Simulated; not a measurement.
Theory: DFT PBE, scalar-relativistic, plane waves, PAW. All cells share a 420 eV cutoff and Γ-centred k meshes spaced at most about 0.3 Å⁻¹ (about 0.25 or finer for metals, 2π included). No spin polarisation.

These are static total energies at zero pressure.

Two relaxed structures of Ga2SeS3:

A.

```
Ga Se S
1.0
     3.52990    0.00000    0.00000
    -1.76495    3.05698    0.00000
     0.00000    0.00000   14.37853
Ga Se S
2 1 3
Direct
  0.66667 0.33333 0.40382
  0.33333 0.66667 0.14046
  0.33333 0.66667 0.75434
  0.00000 0.00000 0.47980
  0.66667 0.33333 0.24902
  0.00000 0.00000 0.05757
```

B.

```
Ga Se S
1.0
     3.56871    0.00000    0.00000
    -1.78436    3.09060    0.00000
     0.00000    0.00000   14.77031
Ga Se S
2 1 3
Direct
  0.33333 0.66667 0.11695
  0.33333 0.66667 0.28411
  0.00000 0.00000 0.63348
  0.00000 0.00000 0.77182
  0.66667 0.33333 0.04196
  0.66667 0.33333 0.35968
```

Question: Which form is favoured at zero pressure, and by what margin per atom?

Answer: B is lower, by 135 meV/atom. A has space group P3m1 (No. 156), 25.9 Å³/atom and no gap on its mesh; B has space group P3m1 (No. 156), 27.2 Å³/atom and no gap. Counting S atoms around Ga and Se (those within 1.25 times the shortest such distance or 1.15 times the sum of covalent radii, 1.27 where that leaves under three; the shortest distance is added where it exceeds 1.18 times the sum of covalent radii; a slash parts the counts of unlike sites), A has Ga 4/6, Se 6 from 4.4 Å and B has Ga 3, Se 1. Both come from invented guesses. The lowest form computed isn't among them: it has space group P1 (No. 1), 27.8 Å³/atom and lies 46 meV/atom below the best shown.

Weakly bound directions are ill-defined at this level, which has no dispersion term (P3m1 at 25.9 Å³/atom, P3m1 at 27.2 Å³/atom), and this can change margins and order among such cells. Cells relaxed within their symmetry can be saddle points. Some structure types and database cells were kept out of the candidates from the start, so a known form may be missing.
